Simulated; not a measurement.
All numbers below come from DFT PBE, scalar-relativistic, plane waves, PAW. Settings: cutoff 420 eV, Γ-centred meshes spaced at most about 0.3 Å⁻¹ (2π included), Gaussian smearing. No spin polarisation.

Temperature and zero-point effects are left out.

Compare these two cells of Cd4Se3S, each relaxed at this level.

A.

```xyz
8
Lattice="6.1279 0.0000 0.0000 0.0000 6.1279 0.0000 0.0000 0.0000 6.1279" Properties=species:S:1:pos:R:3 pbc="T T T"
Cd    4.6333    4.6333    1.4946
Cd    4.6333    1.4946    4.6333
Cd    1.4946    4.6333    4.6333
Cd    1.4946    1.4946    1.4946
Se    0.0000    3.0640    3.0640
Se    3.0640    0.0000    3.0640
Se    3.0640    3.0640    0.0000
S     0.0000    0.0000    0.0000
```

B.

```xyz
8
Lattice="4.3365 0.0000 0.0000 0.0000 4.3365 0.0000 0.0000 0.0000 12.2326" Properties=species:S:1:pos:R:3 pbc="T T T"
Cd    2.1683    0.0000   10.8179
Cd    0.0000    2.1683    1.4147
Cd    2.1683    0.0000    4.5463
Cd    0.0000    2.1683    7.6863
Se    2.1683    2.1683    2.9795
Se    0.0000    0.0000    6.1163
Se    2.1683    2.1683    9.2531
S     0.0000    0.0000    0.0000
```

Task: Which placement of the atoms is lower in energy, and by how much?

Result: They are level within the accuracy (under 1 meV/atom apart). The two share one framework of sites and differ in which element sits where. A has Se and S ordered on zinc blende sites, space group P-43m (No. 215), 28.8 Å³/atom and a gap of 0.60 eV on its mesh; B has Se and S ordered on zinc blende sites, space group P-4m2 (No. 115), 28.8 Å³/atom and a gap of 0.59 eV. Counting S or Se atoms around Cd (for each partner element, those within 1.25 times its shortest distance or 1.15 times the sum of covalent radii, where it is the nearest in units of that sum or under 1.3), A and B both have Cd 4. In A, Cd is surrounded by 1 S at 2.59 Å and 3 Se at 2.68 Å; Se has 4 Cd at 2.68 Å; S is surrounded by 4 Cd at 2.59 Å. In B, Cd on its first site is surrounded by 2 S at 2.59 Å and 2 Se at 2.67 Å; around Se on a site of symmetry 2mm lie 4 Cd at 2.67–2.68 Å; S has 4 Cd at 2.59 Å; 2 more sites not described. Both come from invented guesses. Shaken at random and relaxed again, A came back. Checks on A: no imaginary mode at Γ (other wave vectors untested).

Kohn–Sham gaps at this level usually fall short of measured ones. Cells without such a test can be saddle points.
